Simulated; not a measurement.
## Computed properties of SnBr2

```
CELL_PARAMETERS angstrom
4.39510 0.00000 0.00000
-2.19755 3.80627 0.00000
0.00000 0.00000 7.20583
ATOMIC_POSITIONS crystal
Sn 0.00000 0.00000 0.00000
Br 0.33333 0.66667 0.23019
Br 0.66667 0.33333 0.76981
```

Atom numbers follow the list: Sn1, Br2, Br3.

The structure comes from a relaxation in the same program, started in the CdI2 type, and has space group P-3m1. Whether it is a known phase or the ground state wasn't checked.

No spin–orbit coupling, which matters for the heavy atoms here.

Levels of theory: DFT, PBE, all-electron LAPW, scalar-relativistic; DFT, PBE, PAW with the program's default frozen-core files, scalar-relativistic; DFT, PBE, all-electron PAW with datasets made for the crystal, scalar-relativistic.

For LAPW: a Γ-centred 11×11×6 k mesh, Fermi–Dirac smearing of 0.03 eV, basis error target 1 meV/atom, no spin polarisation. PAW takes a cutoff of 420 eV at this cell. The crystal-made all-electron datasets (AE datasets) take a cutoff of 240 eV at this cell. The runs share mesh, smearing and spin set-up. Values come from LAPW unless marked.

Spin–orbit coupling is left out, which moves gradients at and beside heavy atoms by some per cent and at worst by a factor of two.

| Property | Result |
| --- | --- |
| Band gap | 2.04 eV, indirect from H (0.333, 0.333, 0.5) to A (0, 0, 0.5) |
| Smallest direct gap on the path | 2.41 eV |
| Löwdin charges (with 0.08 e of the cell spilling out of the atomic basis, so their sizes and signs hang on that basis) | Sn1 0.56, Br2 -0.24 e |
| Bader charges (from the PAW run) | Sn1 +1.14, Br2 -0.57 e |
| Field gradients Vzz (crystal-made datasets) | Sn1 2.40 (η = 0.00), Br2 -1.80 (η = 0.00) in 10²¹ V/m² |
| Volume per atom | 271.2 bohr³ |
| Pressure at this cell | 0.00 GPa |

Time and hardware: 3 timed runs behind this (inputs of 3 atoms) took 25 to 86 s of wall time each, on one thread (processor not recorded). Launch command: `dft run input.yaml --threads 1 --pin off --max-ram 3072MiB --backend cpu --events-out ev --progress --plain --runs-dir out`. The program was a development build.
